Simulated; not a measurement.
Sn3W: competing structures

The calculation used DFT PBE, scalar-relativistic, plane waves, PAW. All cells share a 420 eV cutoff and Γ-centred k meshes spaced at most about 0.3 Å⁻¹ (about 0.25 or finer for metals, 2π included). No spin polarisation.

Formation energies are uncorrected and refer to the elements' standard structures at the same level. The references include grey tin.

All energies are static (0 K, no zero-point motion). Larger cells and other orderings weren't all tried, so the list isn't exhaustive. These runs have no spin–orbit coupling, which can matter for W. Kohn–Sham gaps at this level usually fall short of measured ones.

Invented guesses were relaxed alike, and ends that match in structure were merged. ΔE counts from the first row. Coordination counts all near atoms (those within 1.25 times the shortest distance at each site; a plus sign parts nearer from farther groups; a slash parts the counts of unlike sites). The ends were matched against large subsets of the Crystallography Open Database and the Materials Project, so a missing match doesn't prove that a structure is unreported.

| # | reached from | type and space group | atoms | Å³/atom | coordination | ΔE (meV/atom) | gap on mesh (eV) | in databases |
| --- | --- | --- | --- | --- | --- | --- | --- | --- |
| 1 | IrF3 type (R-3c), changed on relaxing | ReO3, Pm-3m (No. 221) | 4 | 36.8 | Sn 2, W 6 | 0 | 0.44 | no match |
| 2 | Li3N type (P6/mmm) | Li3N, P6/mmm (No. 191) | 4 | 29.3 | Sn 2/6, W 2+6 | 156 | 0.00 | no match |
| 3 | Nb3Pt type (Pm-3n) | A15, Pm-3n (No. 223) | 8 | 21.6 | Sn 2+12, W 12 | 212 | 0.00 | no match |
| 4 | SnPd3 type (P4/mmm) | P4/mmm (No. 123) | 4 | 22.1 | Sn 8+6, W 8+6 | 363 | 0.00 | no match |
| 5 | TiAl3 (D0_22) type (I4/mmm) | TiAl3 (D0_22), I4/mmm (No. 139) | 4 | 22.1 | Sn 12, W 12 | 397 | 0.00 | no match |
| 6 | random cell | BiF3 (D0_3), Fm-3m (No. 225) | 4 | 22.4 | Sn 8+6, W 8+6 | 424 | 0.00 | no match |
| 7 | Ga3Bi type (Pm-3m) | Cu3Au (L1_2), Pm-3m (No. 221) | 4 | 22.3 | Sn 12, W 12 | 462 | 0.00 | no match |

The lowest: Space group Pm-3m (No. 221), cubic, a = 5.281 Å. Sn is surrounded by 2 W at 2.64 Å; W has 6 Sn at 2.64 Å. Its energy over the elements is +0.415 eV/atom. It can't be a ground state, since the elements alone are lower. An observed structure of this formula, if there is one, may be missing.

```yaml
crystal:
  lattice:
    - [5.28084, 0.00000, 0.00000]
    - [0.00000, 5.28084, 0.00000]
    - [0.00000, 0.00000, 5.28084]
  atoms:
    - { symbol: Sn, position: [0.50000, 0.00000, 0.00000] }
    - { symbol: Sn, position: [0.00000, 0.00000, 0.50000] }
    - { symbol: Sn, position: [0.00000, 0.50000, 0.00000] }
    - { symbol: W, position: [0.00000, 0.00000, 0.00000] }
```

The second: Space group P6/mmm (No. 191), hexagonal, a = 5.056 Å, c = 5.302 Å. Around Sn on a site of symmetry 6/mmm lie 2 W at 2.65 Å; Sn on a site of symmetry -6m2 has 3 W at 2.92 Å and 3 Sn at 2.92 Å; W is surrounded by 2 Sn at 2.65 Å and 6 Sn at 2.92 Å. Counting all near atoms, the first has Sn 2, W 6 and the second has Sn 2/6, W 2+6. Cells relaxed within their symmetry can be saddle points. Some structure types and database cells were kept out of the candidates from the start, so a known form may be missing.
